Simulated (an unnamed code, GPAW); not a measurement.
# Cutoff, mesh and smearing for Al2O3 (0001), 4 units

How do cutoff, mesh, smearing and the dipole layer change the work function of Al2O3 (0001), 4 units? Where a layer proves gapped, the work function hangs on where the smearing puts the Fermi level, and the band edges take its place.

Method: unnamed-code plane waves; layer without images along its normal, relaxation of atoms and in-plane cell; PAW set soft_1, in the first sound run; inputs show where later runs differ, in GPAW 26.7.0 and the unnamed code.

## 1. Starting point

The cell holds 20 atoms: 8 Al and 12 O. Cell: a = 4.759 Å, b = 4.759 Å, c = 26.175 Å, α = 90.0°, β = 90.0°, γ = 120.0°. It derives from Al2O3 (corundum Al2O3). Vacuum lies along c.

## 2. Relaxation

Forces are removed first; all later runs use this geometry.

The input, input.yaml:

```yaml
crystal:
  lattice:
    - [4.759, 0.0, 0.0]
    - [-2.3795, 4.1214149, 0.0]
    - [0.0, 0.0, 26.17504]
  atoms:
    - { symbol: Al, position: [0.66666667, 0.33333333, 0.3438390161] }
    - { symbol: O, position: [0.306, 0.0, 0.3759314217] }
    - { symbol: O, position: [0.0, 0.306, 0.3759314217] }
    - { symbol: O, position: [0.694, 0.694, 0.3759314217] }
    - { symbol: Al, position: [0.33333333, 0.66666667, 0.4080238273] }
    - { symbol: Al, position: [0.0, 0.0, 0.4265514016] }
    - { symbol: O, position: [0.02733333, 0.66666667, 0.4586438072] }
    - { symbol: O, position: [0.33333333, 0.36066667, 0.4586438072] }
    - { symbol: O, position: [0.63933333, 0.97266667, 0.4586438072] }
    - { symbol: Al, position: [0.66666667, 0.33333333, 0.4907362128] }
    - { symbol: Al, position: [0.33333333, 0.66666667, 0.5092637872] }
    - { symbol: O, position: [0.97266667, 0.33333333, 0.5413561928] }
    - { symbol: O, position: [0.66666667, 0.63933333, 0.5413561928] }
    - { symbol: O, position: [0.36066667, 0.02733333, 0.5413561928] }
    - { symbol: Al, position: [0.0, 0.0, 0.5734485984] }
    - { symbol: Al, position: [0.66666667, 0.33333333, 0.5919761727] }
    - { symbol: O, position: [0.694, 0.0, 0.6240685783] }
    - { symbol: O, position: [0.0, 0.694, 0.6240685783] }
    - { symbol: O, position: [0.306, 0.306, 0.6240685783] }
    - { symbol: Al, position: [0.33333333, 0.66666667, 0.6561609839] }
  periodic: [true, true, false]
kpoints:
  mp_grid: { grid: [9, 9, 1] }
hamiltonian:
  xc: pbe
  pseudopotentials: { kind: paw, paw: { folder: soft_1 } }
scf:
  occupations: { method: fermi_dirac, width: 0.05 }
relax:
  f_tol: 0.01
  max_steps: 90
  cell: {}
```

On the command line:

```console
$ dft run input.yaml --threads 4 --pin off --max-ram 8192MiB --backend cpu --events-out ev --progress --plain --runs-dir out
```

Numbers of over 12 decimals in the logs are rounded to 6 here.

Output:

```text
Warning: crystal.periodic: the lattice vector that does not repeat stood 0.000° off the slab's normal, 26.175 Å along it as the deck builds it. The run solves the slab on a vector along the normal, 40.150 Å long, with every atom where it was (on the deck's vector they left 18.00 Å outside them, and the widest stretch free of ions among them is 0.84 Å). A fractional position that the run reports is one of the run's ce [...]
crystal.periodic: the lattice vector that does not repeat stood 0.000° off the slab's normal, 26.175 Å along it as the deck builds it. The run solves the slab on a vector along the normal, 40.150 Å long, with every atom where it was (on the deck's vector they left 18.00 Å outside them, and the widest stretch free of ions among them is 0.84 Å). A fractional position that the run reports is one of the run's cell, which [...]
Engine: dft, aarch64-unknown-linux-gnu
Pseudopotentials: kind: paw
Pseudopotential: Al, paw, valence charge 3, recommended cutoff 420 eV (normal), soft_1/Al.paw
Pseudopotential: O, paw, valence charge 6, recommended cutoff 420 eV (normal), soft_1/O.paw
Functional definition: PBE
  parameter kappa = 0.804
  parameter beta = 0.066725
  exchange = pbe_x(kappa = kappa, mu = beta*pi^2/3)
  correlation = pbe_c(beta = beta)
Crystal: 20 atoms, lattice volume = 787.496 Å³
Basis set: ecut = 420 eV, 15237 PW (Γ), exchange–correlation on 64×64×540 points (8 copies of the dense FFT grid, shifted against one another)
Bands: 68, of which v1, the nominal top of the filled ones, is band 48 counted from 1 (47 counted from 0)
Symmetry: 6 space group operations
Space group: P-3 (ITA 147), of the structure as read, at distance tolerance 9.2e-5 Å
k-points: 15 of 81
Non-local potential: Al, projectors of the file, l = 0: 2, l = 1: 2, l = 2: 1
Non-local potential: O, projectors of the file, l = 0: 2, l = 1: 2, l = 2: 1
PAW form: soft (Blöchl's): semilocal exchange-correlation on the pseudo side does not see the compensation charge
PAW one-centre angular grid: Al, 110 points (default); XC on 64 Gauss nodes
PAW one-centre angular grid: O, 110 points (default); XC on 64 Gauss nodes
Initial density: superposition of atomic densities (neutral atoms: chi_scale 0, normalization atom)
Initial wavefunctions: pseudopotential atomic-orbital guess
Functional: x = pbe(κ = 0.804, μ = 0.219515), c = pbe(β = 0.066725)
SCF iter   1: F=—  HF=-11155.011832 eV  |F-HF|=—  |Δ(HF+E_count)|=         —  Δρ=9.17e-2  dr2=7.90e1  ethr=3.10e-3  ⟨swp⟩=11.4  Hψ=7151  notcnv=0  defer=123
preconditioner: auto → Resta (q_TF=auto, 1.921 Å⁻¹)  ε∞=1.5  [insulator: Δε(μ)=6.248 eV  Ē_g=17.689 eV  σ=0.050 eV  W_gap=1.00  n_scr=114 (ndim 8)  ℏωp=13.0 eV  f_vac=0.704  D(μ)=0.00/eV (n_scr^D=0)  ε∞_Penn≈1.5  vacuum switching on, ρ_ref=2.3e-2 e/Å³]
SCF iter   2: F=—  HF=-11134.147183 eV  |F-HF|=—  |Δ(HF+E_count)|=    2.09e1  Δρ=5.54e-2  dr2=2.77e1  ethr=3.10e-3  ⟨swp⟩=5.5  Hψ=2787  notcnv=0  defer=207
preconditioner: auto → LDOS  [metal: Δε(μ)=0.059 eV  Ē_g=12.860 eV  σ=0.050 eV  W_gap=0.27  n_scr=114 (ndim 8)  ℏωp=13.0 eV  f_vac=0.720  D(μ)=12.51/eV (n_scr^D=74)  β→1.0]
SCF iter   3: F=—  HF=-11131.621721 eV  |F-HF|=—  |Δ(HF+E_count)|=    2.53e0  Δρ=1.38e-2  dr2=4.09e0  ethr=3.10e-3  ⟨swp⟩=7.0  Hψ=2887  notcnv=0  defer=169
SCF iter   4: F=—  HF=-11130.949631 eV  |F-HF|=—  |Δ(HF+E_count)|=   6.72e-1  Δρ=8.90e-3  dr2=1.03e0  ethr=3.10e-3  ⟨swp⟩=5.4  Hψ=2009  notcnv=0  defer=184
SCF iter   5: F=—  HF=-11130.750915 eV  |F-HF|=—  |Δ(HF+E_count)|=   1.99e-1  Δρ=2.96e-3  dr2=2.79e-1  ethr=1.07e-3  ⟨swp⟩=4.1  Hψ=1581  notcnv=0  defer=187
SCF iter   6: F=—  HF=-11130.713287 eV  |F-HF|=—  |Δ(HF+E_count)|=   3.76e-2  Δρ=9.69e-4  dr2=8.49e-3  ethr=2.90e-4  ⟨swp⟩=3.7  Hψ=1570  notcnv=0  defer=182
SCF iter   7: F=—  HF=-11130.712703 eV  |F-HF|=—  |Δ(HF+E_count)|=   5.84e-4  Δρ=2.22e-4  dr2=2.70e-4  ethr=8.85e-6  ⟨swp⟩=3.2  Hψ=2000  notcnv=0  defer=184
SCF iter   8: F=—  HF=-11130.712788 eV  |F-HF|=—  |Δ(HF+E_count)|=   8.42e-5  Δρ=6.28e-5  dr2=5.57e-5  ethr=2.81e-7  ⟨swp⟩=3.5  Hψ=2050  notcnv=0  defer=182
SCF iter   9: F=—  HF=-11130.712843 eV  |F-HF|=—  |Δ(HF+E_count)|=   5.55e-5  Δρ=2.04e-5  dr2=3.42e-6  ethr=5.80e-8  ⟨swp⟩=2.5  Hψ=1766  notcnv=0  defer=178
SCF iter  10: F=—  HF=-11130.712843 eV  |F-HF|=—  |Δ(HF+E_count)|=   7.85e-8  Δρ=7.01e-6  dr2=3.64e-7  ethr=3.56e-9  ⟨swp⟩=3.1  Hψ=1938  notcnv=0  defer=178
SCF iter  11: F=-11130.712844 eV  HF=-11130.712843 eV  |F-HF|=5.16e-8  |Δ(HF+E_count)|=   2.94e-7  Δρ=1.78e-6  dr2=5.28e-8  ethr=1.04e-10  ⟨swp⟩=5.5  Hψ=4002  notcnv=0
SCF 1 converged in 11 iterations: F = -11130.712844 eV  dr2 = 5.28e-8
  greatest PAW one-centre occupation: 0.860 electrons in one spin orbital (limit 2), on the O atom at site 18 (counted from 0), in its partial waves of l = 0
relax step   1: F+E_penalty+E_count = -11130.71284355 eV  Δ(F+E_penalty+E_count) = +0.000e0 eV  max|allowed force component| = 6.443e0 eV/Å  Δτ_max = 0.0000 Å  P = +4.111 N/m  Ω = 787.496 Å³  fix = [c, alpha, beta]  reactions: c +0.000 N/m  (11 SCF iters, dr2 threshold 1.00e-7 eV, accepted)
Crystal: 20 atoms, lattice volume = 800.965 Å³
Basis set: ecut = 420 eV, 15507 PW (Γ), exchange–correlation on 64×64×540 points (8 copies of the dense FFT grid, shifted against one another)
Initial density: handed on by an earlier stage of this run
Initial wavefunctions: those handed on with the density
iter 1 solved again at ethr=2.09e-4 eV; its pass at ethr=3.10e-3 eV (dr2=2.00e-1 eV) is discarded
SCF iter   1: F=—  HF=-11133.308571 eV  |F-HF|=—  |Δ(HF+E_count)|=         —  Δρ=5.51e-3  dr2=2.01e-1  ethr=2.09e-4  ⟨swp⟩=8.7  Hψ=6367  notcnv=0  defer=16
preconditioner: auto → Resta (q_TF=auto, 1.916 Å⁻¹)  ε∞=2.0  [insulator: Δε(μ)=1.481 eV  Ē_g=12.837 eV  σ=0.050 eV  W_gap=1.00  n_scr=114 (ndim 8)  ℏωp=12.9 eV  f_vac=0.736  D(μ)=0.00/eV (n_scr^D=0)  ε∞_Penn≈2.0  vacuum switching on, ρ_ref=1.2e-2 e/Å³]
SCF iter   2: F=—  HF=-11133.259129 eV  |F-HF|=—  |Δ(HF+E_count)|=   4.94e-2  Δρ=2.22e-3  dr2=4.01e-2  ethr=2.09e-4  ⟨swp⟩=4.9  Hψ=1996  notcnv=0  defer=61
SCF iter   3: F=—  HF=-11133.253641 eV  |F-HF|=—  |Δ(HF+E_count)|=   5.49e-3  Δρ=1.34e-3  dr2=1.11e-2  ethr=4.18e-5  ⟨swp⟩=2.0  Hψ=1741  notcnv=0  defer=172
SCF iter   4: F=—  HF=-11133.252597 eV  |F-HF|=—  |Δ(HF+E_count)|=   1.04e-3  Δρ=2.42e-4  dr2=6.73e-4  ethr=1.16e-5  ⟨swp⟩=3.2  Hψ=2278  notcnv=0  defer=172
SCF iter   5: F=—  HF=-11133.252824 eV  |F-HF|=—  |Δ(HF+E_count)|=   2.26e-4  Δρ=1.21e-4  dr2=1.40e-4  ethr=7.01e-7  ⟨swp⟩=2.0  Hψ=1515  notcnv=0  defer=172
[...]
relax step  10: F+E_penalty+E_count = -11135.63463329 eV  Δ(F+E_penalty+E_count) = +6.545e-5 eV  max|allowed force component| = 2.341e-3 eV/Å  Δτ_max = 0.0008 Å  P = -0.019 N/m  Ω = 831.656 Å³  energy of the carried Pulay correction = -2.944e-2 eV  fix = [c, alpha, beta]  reactions: c -0.000 N/m  (5 SCF iters, dr2 threshold 9.10e-9 eV, accepted)
relax step  11: F+E_penalty+E_count = -11135.67827188 eV  Δ(F+E_penalty+E_count) = -4.364e-2 eV  max|allowed force component| = 2.918e-3 eV/Å  Δτ_max = 0.0000 Å  P = +0.436 N/m  Ω = 831.656 Å³  fix = [c, alpha, beta]  reactions: c +0.000 N/m  stress off target by 4.36e-1 N/m on what of the cell is left free  SCF on the basis re-selected at this cell (its energy is not comparable with the rows above)  (7 SCF iters)
relax step  12: F+E_penalty+E_count = -11135.67751826 eV  Δ(F+E_penalty+E_count) = +7.536e-4 eV  max|allowed force component| = 2.553e-2 eV/Å  Δτ_max = 0.0043 Å  P = -0.069 N/m  Ω = 833.583 Å³  energy of the carried Pulay correction = -1.216e-3 eV  fix = [c, alpha, beta]  reactions: c -0.000 N/m  (6 SCF iters, dr2 threshold 1.44e-7 eV, accepted)
relax step  13: F+E_penalty+E_count = -11135.67777106 eV  Δ(F+E_penalty+E_count) = -2.528e-4 eV  max|allowed force component| = 1.017e-2 eV/Å  Δτ_max = 0.0021 Å  P = -0.005 N/m  Ω = 833.328 Å³  energy of the carried Pulay correction = -1.054e-3 eV  fix = [c, alpha, beta]  reactions: c -0.000 N/m  (5 SCF iters, dr2 threshold 4.07e-8 eV, accepted)
relax step  14: F+E_penalty+E_count = -11135.67780810 eV  Δ(F+E_penalty+E_count) = -3.704e-5 eV  max|allowed force component| = 2.045e-3 eV/Å  Δτ_max = 0.0009 Å  P = +0.001 N/m  Ω = 833.282 Å³  energy of the carried Pulay correction = -1.024e-3 eV  fix = [c, alpha, beta]  reactions: c +0.000 N/m  (5 SCF iters, dr2 threshold 6.46e-9 eV, accepted)
iter 1 solved again at ethr=1.10e-7 eV; its pass at ethr=3.10e-3 eV (dr2=1.06e-4 eV) is discarded
SCF iter   1: F=—  HF=-11135.678488 eV  |F-HF|=—  |Δ(HF+E_count)|=         —  Δρ=1.24e-5  dr2=8.70e-8  ethr=1.10e-7  ⟨swp⟩=9.5  Hψ=12417  notcnv=0  defer=24
preconditioner: auto → Resta (q_TF=auto, 1.903 Å⁻¹)  ε∞=1.7  [insulator: Δε(μ)=4.750 eV  Ē_g=14.881 eV  σ=0.050 eV  W_gap=1.00  n_scr=114 (ndim 8)  ℏωp=12.6 eV  f_vac=0.751  D(μ)=0.00/eV (n_scr^D=0)  ε∞_Penn≈1.7  vacuum switching on, ρ_ref=1.6e-2 e/Å³]
SCF iter   2: F=—  HF=-11135.678588 eV  |F-HF|=—  |Δ(HF+E_count)|=   1.00e-4  Δρ=6.19e-6  dr2=4.21e-8  ethr=9.07e-11  ⟨swp⟩=4.2  Hψ=3337  notcnv=0  defer=17
SCF iter   3: F=—  HF=-11135.678669 eV  |F-HF|=—  |Δ(HF+E_count)|=   8.07e-5  Δρ=3.26e-6  dr2=5.08e-9  ethr=4.38e-11  ⟨swp⟩=3.0  Hψ=2095  notcnv=0  defer=17
SCF iter   4: F=—  HF=-11135.678716 eV  |F-HF|=—  |Δ(HF+E_count)|=   4.69e-5  Δρ=1.08e-6  dr2=8.41e-10  ethr=5.29e-12  ⟨swp⟩=3.9  Hψ=2350  notcnv=0  defer=17
SCF iter   5: F=—  HF=-11135.678728 eV  |F-HF|=—  |Δ(HF+E_count)|=   1.18e-5  Δρ=2.51e-7  dr2=1.84e-10  ethr=1.00e-12  ⟨swp⟩=4.2  Hψ=2382  notcnv=0  defer=25
SCF iter   6: F=-11135.678729 eV  HF=-11135.678729 eV  |F-HF|=1.13e-7  |Δ(HF+E_count)|=   9.98e-7  Δρ=1.07e-7  dr2=5.54e-11  ethr=1.00e-12  ⟨swp⟩=6.9  Hψ=4425  notcnv=0
SCF 15 converged in 6 iterations: F = -11135.678729 eV  dr2 = 5.54e-11
relax step  15: F+E_penalty+E_count = -11135.67872888 eV  Δ(F+E_penalty+E_count) = -9.208e-4 eV  max|allowed force component| = 2.045e-3 eV/Å  Δτ_max = 0.0000 Å  P = +0.005 N/m  Ω = 833.282 Å³  fix = [c, alpha, beta]  reactions: c +0.000 N/m  stress off target by 4.94e-3 N/m on what of the cell is left free  SCF on the basis re-selected at this cell (its energy is not comparable with the rows above)  (6 SCF iters)
basis re-selected at this cell: Δ(F+E_penalty+E_count) = -9.208e-4 eV, ΔP = +0.004 N/m vs the last step (what re-selecting the basis moved, of the pressure what is left beyond the Pulay correction that the steps carried, after the strain that the cell walked since its last selection, with what the two solves' SCF thresholds leave and, on support functions, any second-order correction that the steps lacked; it is no m [...]
SCF converged after 6 iterations
Free energy (F): -11135.678729 eV
Harris-Foulkes:  -11135.678729 eV  (|F-HF|=1.13e-7)
Internal energy: -11135.678729 eV  (E = F + TS)
E sigma→0 (E₀):  -11135.678729 eV
Fermi energy:    -4.348897 eV
--- Per-component energies (eV) ---
  E_band       = -1239.372751
  E_kinetic    = 2260.996195
  E_local      = -294850.881955  (includes V_loc(G=0)·N_el)
  E_nonlocal   = 702.104650
  E_hartree    = 146277.888409
  E_xc         = -1177.767215
  E_vxc        = -1352.697911  (∫ρ·V_xc dr)
  E_paw        = -5713.350581  (= ΣΔE_a)
  E_vpaw       = -554.679744  (= ΣTr[D̂ρ^β])
  E_aug_tail   = 0.009437  (compensation charges beyond the density's cutoff)
  E_ewald      = 141365.322331
  E_smearing   = -0.000000  (= −TS)
  E_closure    = 0.000000  (closes the sum)
  Σ components = -11135.678729   (vs F -11135.678729, Δ=0.00e0)
--- Forces (eV/Å), atoms counted from 1 ---
  atom   1  Al    -0.00000000     0.00000000     0.00074420
  atom   2  O     -0.00016203     0.00066826     0.00067187
  atom   3  O     -0.00049772    -0.00047445     0.00067187
  atom   4  O      0.00065975    -0.00019381     0.00067187
  atom   5  Al     0.00000000     0.00000000     0.00204451
  atom   6  Al    -0.00000000    -0.00000000    -0.00171639
  atom   7  O      0.00024869    -0.00036438     0.00009252
  atom   8  O      0.00019122     0.00039757     0.00009252
  atom   9  O     -0.00043991    -0.00003318     0.00009252
  atom  10  Al     0.00000000     0.00000000     0.00051236
  atom  11  Al    -0.00000000    -0.00000000    -0.00051236
  atom  12  O     -0.00024869     0.00036438    -0.00009252
  atom  13  O     -0.00019122    -0.00039757    -0.00009252
  atom  14  O      0.00043991     0.00003318    -0.00009252
  atom  15  Al     0.00000000     0.00000000     0.00171639
  atom  16  Al     0.00000000    -0.00000000    -0.00204451
  atom  17  O      0.00016203    -0.00066826    -0.00067187
  atom  18  O      0.00049772     0.00047445    -0.00067187
  atom  19  O     -0.00065975     0.00019381    -0.00067187
  atom  20  Al     0.00000000     0.00000000    -0.00074420
  max |Σ_I F_I| component: 9.22e-19 eV/Å
--- 2D stress c σ (N/m, compression-positive) ---
        0.004936      -0.000003       0.000000
        0.000003       0.004936       0.000000
        0.000000       0.000000       0.000000
  P = ½ c Tr σ = 0.0049 N/m
--- Relaxed structure (13 steps of the walk, 12 accepted, 2 SCFs on fresh bases) ---
  F+E_penalty+E_count = -11135.67872888 eV   max|allowed force component| = 2.045e-3 eV/Å   (the final SCF, on the basis selected at the relaxed cell)
  cell:  # Å, volume = 833.2816 Å³
    - [4.895391, 1.168966680664109e-18, 0]
    - [-2.447695, 4.239533, 0]
    - [0, 0, 40.150080]
  atoms:
    - { symbol: Al, position: [0.666667, 0.333333, 0.244488] }
    - { symbol: O, position: [0.310563, -0.012202, 0.245127] }
    - { symbol: O, position: [0.012202, 0.322765, 0.245127] }
    - { symbol: O, position: [0.677235, 0.689437, 0.245127] }
    - { symbol: Al, position: [0.333333, 0.666667, 0.265610] }
    - { symbol: Al, position: [0, 0, 0.273185] }
    - { symbol: O, position: [0.019910, 0.662140, 0.298386] }
    - { symbol: O, position: [0.337860, 0.357771, 0.298386] }
    - { symbol: O, position: [0.642229, 0.980090, 0.298386] }
    - { symbol: Al, position: [0.666667, 0.333333, 0.321147] }
    - { symbol: Al, position: [0.333333, 0.666667, 0.330783] }
    - { symbol: O, position: [0.980090, 0.337860, 0.353544] }
    - { symbol: O, position: [0.662140, 0.642229, 0.353544] }
    - { symbol: O, position: [0.357771, 0.019910, 0.353544] }
    - { symbol: Al, position: [0, 0, 0.378745] }
    - { symbol: Al, position: [0.666667, 0.333333, 0.386320] }
    - { symbol: O, position: [0.689437, 0.012202, 0.406803] }
    - { symbol: O, position: [-0.012202, 0.677235, 0.406803] }
    - { symbol: O, position: [0.322765, 0.310563, 0.406803] }
    - { symbol: Al, position: [0.333333, 0.666667, 0.407442] }
```

Elapsed: 3.9 min, on 4 threads of Arm Neoverse V1, shared host; peak memory 1.9 GiB.

Step by step:

| step | energy less that of the first step (eV) | largest force component (eV/Å) | volume (Å³) |
| --- | --- | --- | --- |
| 1 | 0.0000 | 6.4426 | 787.50 |
| 2 | -2.5400 | 4.4891 | 800.97 |
| 3 | -4.1563 | 1.9642 | 806.09 |
| 4 | -4.7324 | 0.7301 | 819.92 |
| 5 | -4.6438 | 1.7009 | 834.38 |
| 6 | -4.8832 | 0.3245 | 825.55 |
| 7 | -4.9121 | 0.1141 | 827.61 |
| 8 | -4.9186 | 0.0975 | 832.94 |
| 9 | -4.9219 | 0.0121 | 831.51 |
| 10 | -4.9218 | 0.0023 | 831.66 |
| 11* | -4.9654 | 0.0029 | 831.66 |
| 12 | -4.9647 | 0.0255 | 833.58 |
| 13 | -4.9649 | 0.0102 | 833.33 |
| 14 | -4.9650 | 0.0020 | 833.28 |
| 15* | -4.9659 | 0.0020 | 833.28 |

Relaxation steps marked * repeat the geometry before them on a plane-wave basis chosen anew for their cell, so energy and pressure can jump there. Relaxation step 5 was tried and not accepted.

The run keeps the 6 symmetry operations that it works with, so distortions that break them were not tested.

| cell as run | before | after | change |
| --- | --- | --- | --- |
| a (Å) | 4.759 | 4.895 | +2.9 % |
| b (Å) | 4.759 | 4.895 | +2.9 % |

The atoms that moved most (Å, along periodic axes as changes of fractional coordinates times the final cell, across vacuum about the mean position):

| atom | dx | dy | dz | length |
| --- | --- | --- | --- | --- |
| Al1 | 0.000 | 0.000 | 0.816 | 0.816 |
| Al20 | 0.000 | 0.000 | -0.816 | 0.816 |
| Al6 | 0.000 | 0.000 | -0.197 | 0.197 |
| Al15 | 0.000 | 0.000 | 0.197 | 0.197 |
| O4 | -0.071 | -0.019 | 0.002 | 0.074 |
| O19 | 0.071 | 0.019 | -0.002 | 0.074 |
| O2 | 0.052 | -0.052 | 0.002 | 0.074 |
| O18 | -0.019 | -0.071 | -0.002 | 0.074 |

Numbers from this step:

- free energy: -11135.6787 eV
- gap by band count: 4.750 eV
- symmetry operations: 6

The relaxation lowered the energy of the cell by 4.97 eV.

(Continued in part 2 of 3.)

[Logs are printed without paths, hosts, clocks, repeated set-up lines and the standing remarks that a program may print on its own settings, such as how far it seeks lower states.]

[Hosts, paths, dates, database ids (printed as entryN), source tags and the programs' standing remarks are cut or masked in the printed files.]
